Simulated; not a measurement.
GaCuSe₄: input and output

input.yaml

```yaml
crystal:
  lattice:
    - [0.0, 5.281659, 0.0]
    - [5.281659, 0.0, 0.0]
    - [2.640829, 2.640829, -4.958942]
  atoms:
    - { symbol: Se, position: [0.63705, 0.62495, 0.24778] }
    - { symbol: Se, position: [0.37505, 0.88483, 0.75222] }
    - { symbol: Se, position: [0.11517, 0.12727, 0.24778] }
    - { symbol: Se, position: [0.87273, 0.36295, 0.75222] }
    - { symbol: Ga, position: [0.75, 0.25, 0.5] }
    - { symbol: Cu, position: [0.5, 0.5, 0.0] }
  symmetry: { tolerance: 0.0003 }
kpoints:
  mp_grid: { grid: [5, 5, 5], shift: [0, 0, 0] }
  band_path:
    path:
      - [0.0, 0.0, 0.0]
      - [0.5, -0.5, 0.0]
      - [0.5, -0.5, 0.25]
      - [0.0, -0.5, 0.0]
      - [0.0, 0.0, 0.0]
      - [0.0, 0.0, 0.5]
      - [0.0, -0.35820116, 0.32089942]
      - [0.0, -0.64179884, -0.32089942]
      - [0.0, 0.0, 0.0]
      - [0.5, -0.5, 0.0]
      - [0.35820116, -0.64179884, -0.14179884]
    npoints: 7
magnetization:
  noncollinear: true
  spin_orbit: true
scf:
  occupations: { method: cold, width: 0.0359 }
  lower_state_search: "off"
  max_iter: 200
hamiltonian:
  pseudopotentials: { kind: paw_fr }
  xc: pbe
basis:
  ecutwfc: 420
  fft_grid_basis: typed
output:
  forces: true
  stress: true
  eigenvalues: true
  bader: true
  populations: true
  elf: true
  write_potential: true
  volumetric_format: npy
  dos:
    e_range: [-12, 8]
    de: 0.05
    projected: { site_lists: { Cu: [Cu], Ga: [Ga], Se: [Se] } }
    method: { smearing: { sigma: 0.1, scheme: gaussian } }
checkpoint:
  read: saved_state
```

Launched with:

```sh
dft run input.yaml --threads 2 --pin off --max-ram 5120MiB --backend cpu --events-out ev --progress --plain --runs-dir out
```

The saved state is an earlier solution for the same cell, perhaps on another mesh. The state carries no moments; the state need not be the lowest.

Output (shortened):

```
SCF iter   1: F=—  Δρ=3.63e-3  dr2=2.57e-3  dr2_m=0.00e0 (ungated)  |M|=0.00e0 ∫|m|=0.00e0 μB
SCF iter   2: F=—  S|Δr|=    0.00e0  Δρ=2.55e-3  dr2=1.30e-3  dr2_m=0.00e0 (ungated)  |M|=0.00e0 ∫|m|=0.00e0 μB
SCF iter   3: F=—  S|Δr|=    0.00e0  Δρ=1.76e-3  dr2=2.73e-3  dr2_m=0.00e0 (ungated)  |M|=0.00e0 ∫|m|=0.00e0 μB  recentre
SCF iter   4: F=—  S|Δr|=    0.00e0  Δρ=4.96e-4  dr2=1.15e-4  dr2_m=0.00e0 (ungated)  |M|=0.00e0 ∫|m|=0.00e0 μB
SCF iter   5: F=—  S|Δr|=    0.00e0  Δρ=1.05e-4  dr2=1.12e-5  dr2_m=0.00e0 (ungated)  |M|=0.00e0 ∫|m|=0.00e0 μB
SCF iter   6: F=—  S|Δr|=    0.00e0  Δρ=2.84e-5  dr2=1.55e-6  dr2_m=0.00e0 (ungated)  |M|=0.00e0 ∫|m|=0.00e0 μB
SCF iter   7: F=—  S|Δr|=    0.00e0  Δρ=3.25e-5  dr2=1.44e-6  dr2_m=0.00e0 (ungated)  |M|=0.00e0 ∫|m|=0.00e0 μB
SCF iter   8: F=—  S|Δr|=    0.00e0  Δρ=1.41e-5  dr2=2.91e-7  dr2_m=0.00e0 (ungated)  |M|=0.00e0 ∫|m|=0.00e0 μB
SCF iter   9: F=—  S|Δr|=    0.00e0  Δρ=1.08e-5  dr2=1.25e-7  dr2_m=0.00e0 (ungated)  |M|=0.00e0 ∫|m|=0.00e0 μB
SCF iter  10: F=-32284.2569 eV  S|Δr|=    0.00e0  Δρ=4.32e-6  dr2=2.13e-8  dr2_m=0.00e0 (ungated)  |M|=0.00e0 ∫|m|=0.00e0 μB
Magnetization: |M| = 0.0000 μB,  M = (+0.0000, +0.0000, +0.0000) μB
Absolute magnetization: 0.0000 μB (∫|m|)
  site 0: m = (+0.0000, +0.0000, +0.0000) μB, |m| = 0.0000 μB  (R = 0.91 Å)
  site 1: m = (+0.0000, +0.0000, +0.0000) μB, |m| = 0.0000 μB  (R = 0.91 Å)
  site 2: m = (+0.0000, +0.0000, +0.0000) μB, |m| = 0.0000 μB  (R = 0.91 Å)
  site 3: m = (+0.0000, +0.0000, +0.0000) μB, |m| = 0.0000 μB  (R = 0.91 Å)
  site 4: m = (+0.0000, +0.0000, +0.0000) μB, |m| = 0.0000 μB  (R = 0.91 Å)
  site 5: m = (+0.0000, +0.0000, +0.0000) μB, |m| = 0.0000 μB  (R = 0.93 Å)
Free energy (F): -32284.2569 eV
Harris-Foulkes:  -32284.2569 eV  (|F-HF|=2.65e-8)
Internal energy: -32284.2569 eV  (E = F + TS)
E sigma→0 (E₀):  -32284.2569 eV
Entropy (-TS):    0.0000 eV (-0.002 meV/atom)
Fermi energy:    7.4812 eV
--- Per-component energies (eV) ---
  E_band       = -2151.6317
  E_kinetic    = 893.0704
  E_local      = -18161.7370  (includes V_loc(G=0)·N_el)
  E_nonlocal   = -1570.9214
  E_hartree    = 8616.3158
  E_xc         = -576.9208
  E_vxc        = -568.0432  (∫ρ·V_xc dr)
  E_paw        = -11292.9314  (= ΣΔE_a)
  E_vpaw       = 23.3774  (= ΣTr[D̂ρ^β])
  E_aug_tail   = -0.0022  (compensation charges beyond the density's cutoff)
  E_ewald      = -10191.1302
  E_smearing   =  0.0000  (= −TS)
--- Stress (GPa, compression-positive) ---
       11.6410       0.0000       0.0000
        0.0000      11.6410       0.0000
        0.0000       0.0000      10.2205
  P = ⅓ Tr σ = 11.1675 GPa (111.675 kbar)
--- Bader charges: 6 sites ---
  site symbol  charge [e]  shift [e]  m_x [muB]  m_y [muB]  m_z [muB]
     0     Se     -0.3359     0.0028     0.0000     0.0000     0.0000
     1     Se     -0.3359     0.0028     0.0000     0.0000     0.0000
     2     Se     -0.3358     0.0028     0.0000     0.0000     0.0000
     3     Se     -0.3359     0.0028     0.0000     0.0000     0.0000
     4     Ga      0.9407     0.0100     0.0000     0.0000     0.0000
     5     Cu      0.4027     0.0010     0.0000     0.0000     0.0000
```

Origin: a known structure type with other elements, at an estimated volume, so it need not be a known compound. Caveats: atoms or cell far from equilibrium.

Run time, from a saved density: 3.3 min on 2 threads of Intel(R) Xeon(R) Platinum 8375C CPU @ 2.90GHz (Ice Lake), on a shared host, peak memory 1.8 GiB.
